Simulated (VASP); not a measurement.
# TaAs: relaxation of the atoms, by relaxation method

TaAs, P1 (no. 1), 8 atoms in the cell. PBE, relaxation of the atoms; PAW potentials Ta_pv, As (PBE set).

| Relaxation method | Ionic steps | Electronic steps | Largest force left (eV/Å) | Time (s) |
|---|---|---|---|---|
| conjugate gradient, POTIM 0.5 | 10 | 70 | 0.0170 | 180 |
| quasi-Newton, POTIM 0.5 | 7 | 53 | 0.0091 | 140 |
| damped dynamics, POTIM 0.2, SMASS 0.4 | 22 | 141 | 0.0141 | 405 |

Limits: the start was distorted on purpose (atoms moved at random), so the space group given is the start's and not the crystal's.

## Input of the first row

INCAR:
```
ALGO = Normal
EDIFF = 1E-6
EDIFFG = -0.02
ENCUT = 300
IBRION = 2
ISIF = 2
ISMEAR = 1
KPAR = 8
LASPH = T
LCHARG = F
LREAL = F
LWAVE = F
NELM = 100
NSW = 150
POTIM = 0.5
PREC = Normal
SIGMA = 0.1
```

KPOINTS:
```
k-points
0
Gamma
  7 7 5
```

POSCAR:
```
TaAs
1.0
   -1.7218133600      1.7218133600      5.8679415400
    1.7218133600     -1.7218133600      5.8679415400
    3.4436267200      3.4436267200    -11.7358830700
Ta As
4 4
Direct
    0.5088510000      0.5134720000      0.0106670000
    0.5112200000      0.4809860000      0.4949240000
    0.2542140000      0.7459180000      0.2493700000
    0.2441700000      0.7637140000      0.7521700000
    0.0669120000      0.0695710000     -0.0101220000
    0.0721080000      0.0975550000      0.5053490000
    0.8179090000      0.3215500000      0.2384730000
    0.8550140000      0.3376320000      0.7591700000
```

Commands:
```
cat potpaw_PBE.64/Ta_pv/POTCAR potpaw_PBE.64/As/POTCAR > POTCAR
mpirun -np 8 vasp_std > vasp.out
```

Changes of the last row against the first:
```
- IBRION = 2
- POTIM = 0.5
+ IBRION = 3
+ POTIM = 0.2
+ SMASS = 0.4
```

VASP 6.6.1 took 180 s on 8 cores (Intel Xeon 6975P-C (Granite Rapids)), a shared host.
